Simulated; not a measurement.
A free-standing Janus 2H monolayer of ZnBrI, relaxed with r2SCAN. The sheet's in-plane cell has a = 3.833 Å, b = 3.833 Å (γ = 120.0°), and its outermost atoms lie 3.42 Å apart along the normal. Around Zn lie 3 Br at 2.73 Å and 3 I at 2.86 Å; around Br lie 3 Zn at 2.73 Å; around I lie 3 Zn at 2.86 Å.

```
CELL_PARAMETERS angstrom
3.83286 0.00000 0.00000
-1.91643 3.31935 0.00000
0.00000 0.00000 30.19677
ATOMIC_POSITIONS crystal
Zn 0.33333 0.66667 0.30045
Br 0.66667 0.33333 0.35341
I 0.66667 0.33333 0.24028
```
Periodic in the plane only; c spans the vacuum.

The questions ask for values computed with a PAW code on this geometry. Values at 0 K without nuclear motion; no magnetic order is allowed, and the phase may be a hypothetical one.

(1) What gap does r2SCAN give, and where are the band edges?

(2) Estimate the gap with LDA on 12×12×1.

(3) What does r2SCANh give for the gap (6×6×1 mesh)?

(4) Estimate the gap with HSE06+SOC on 6×6×1.

(5) How does the gap change from r2SCAN to r2SCAN0 (6×6×1)?

(6) Roughly how does the cost of the PBE+SOC run (12×12×1) compare with r2SCAN's (12×12×1)?

Answers

(1) r2SCAN gives an indirect gap of 1.86 eV, from Γ to M; the least direct gap is 2.21 eV at Γ.

(2) LDA gives an indirect gap of 1.30 eV, from Γ to M; the least direct gap is 1.51 eV at Γ. The gap differs by -0.56 eV from r2SCAN's.

(3) r2SCANh gives an indirect gap of 2.46 eV, from Γ to M; the least direct gap is 2.79 eV at Γ. The gap differs by +0.60 eV from r2SCAN's.

(4) HSE06+SOC gives an indirect gap of 2.00 eV, from Γ to M; the least direct gap is 2.28 eV at Γ. Spin-orbit coupling itself accounts for -0.40 eV. The gap differs by +0.14 eV from r2SCAN's.

(5) r2SCAN0 gives an indirect gap of 3.37 eV, from Γ to M; the least direct gap is 3.67 eV at Γ. The gap differs by +1.51 eV from r2SCAN's.

(6) About 2.9 times as much (2.9 core-minutes against 60 core-seconds, on 4 threads of Arm Neoverse V2, with other jobs on the host).

Only the levels marked +SOC include spin-orbit coupling.

The meshes of the hybrids are coarse, so their gaps aren't converged to the digits shown.

For some runs the program warns that the potential is rough where the density is thin, which bears on empty states near the vacuum.
